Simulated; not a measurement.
Method: PBE+U (U_eff = 6 eV on X's open shell), scalar-relativistic; collinear spin; PAW, 420 eV, Γ-centred 8×8×8 mesh, 0.05 eV Gaussian smearing. The datasets are the program's generated set soft_2.

A crystal of composition KXS2, relaxed at this level of theory, gives this pattern between 10° and 80°.

Cu Kα1 powder pattern (kinematic, no thermal factors).
```json
{"2θ (°)": "12.13", "relative intensity": "84"}
{"2θ (°)": "24.41", "relative intensity": "19"}
{"2θ (°)": "25.88", "relative intensity": "30"}
{"2θ (°)": "26.84", "relative intensity": "39"}
{"2θ (°)": "30.41", "relative intensity": "100"}
{"2θ (°)": "32.85", "relative intensity": "10"}
{"2θ (°)": "36.97", "relative intensity": "2"}
{"2θ (°)": "38.69", "relative intensity": "22"}
{"2θ (°)": "41.99", "relative intensity": "36"}
{"2θ (°)": "45.05", "relative intensity": "34"}
{"2θ (°)": "46.83", "relative intensity": "20"}
{"2θ (°)": "49.16", "relative intensity": "12"}
{"2θ (°)": "50.02", "relative intensity": "6"}
{"2θ (°)": "51.89", "relative intensity": "16"}
{"2θ (°)": "52.69", "relative intensity": "5"}
{"2θ (°)": "53.00", "relative intensity": "11"}
{"2θ (°)": "53.22", "relative intensity": "7"}
{"2θ (°)": "55.32", "relative intensity": "18"}
{"2θ (°)": "56.87", "relative intensity": "3"}
{"2θ (°)": "59.64", "relative intensity": "3"}
{"2θ (°)": "60.85", "relative intensity": "6"}
{"2θ (°)": "61.14", "relative intensity": "1"}
{"2θ (°)": "63.27", "relative intensity": "10"}
{"2θ (°)": "63.80", "relative intensity": "2"}
{"2θ (°)": "65.44", "relative intensity": "6"}
{"2θ (°)": "68.87", "relative intensity": "4"}
{"2θ (°)": "69.57", "relative intensity": "13"}
{"2θ (°)": "71.78", "relative intensity": "4"}
{"2θ (°)": "72.04", "relative intensity": "4"}
{"2θ (°)": "72.23", "relative intensity": "5"}
{"2θ (°)": "74.01", "relative intensity": "15"}
{"2θ (°)": "74.53", "relative intensity": "4"}
{"2θ (°)": "75.34", "relative intensity": "2"}
{"2θ (°)": "78.71", "relative intensity": "2"}
{"2θ (°)": "78.84", "relative intensity": "6"}
```

Task: Which lattice and cell does the pattern come from?

Result: Trigonal, space group R-3m (No. 166), a = 4.021 Å, b = 4.021 Å, c = 21.865 Å, α = 90.00°, β = 90.00°, γ = 120.00°. The line positions fix the lattice at most, not the space group, and lines under 1 % of the strongest aren't listed; this is the group of the computed cell.

A compound KXS2 has these computed properties.

| Quantity | Value |
| --- | --- |
| Band gap | 0.11 eV (close to the smearing width) |
| Smallest direct gap | 0.36 eV (over both spins) |
| Magnetic state | ferromagnetic |
| Site spin moments | X 0.88 μB |
| Spin moment of the cell | 1.00 μB |
| Bader charges | K 0.79; X 1.86; S -1.33 e |
| f electrons (orthogonalised atomic orbitals) | X 13.13 |
| Bulk modulus (Birch–Murnaghan) | 41 GPa |
| Pressure derivative B0′ | 5.0 |

Sites: K on 3b, X on 3a, S on 6c.

Task: Which element is X?
A. Yb
B. Tm
C. Hf
D. Lu

Result: A. X is Yb, so the compound is KYbS2.

The start was a prototype's sites filled with these elements; the Crystallography Open Database holds the compound in this structure.

Open d and f shells can converge to several self-consistent states; this is the one that the run reached. No spin–orbit coupling, a notable omission for heavy elements. Site moments are of spin, integrated over atomic spheres.

Time and hardware: 8 of the runs behind this (inputs of 4 atoms) took 42 to 69 s of wall time each (median 52 s), on 2 threads of Intel Xeon Platinum 8488C (Sapphire Rapids). Launch command: `dft run input.yaml --threads 2 --pin off --max-ram 2662MiB --backend cpu --events-out ev --progress --plain --runs-dir out`. The hosts were shared, so the times are rough. The program was a development build.
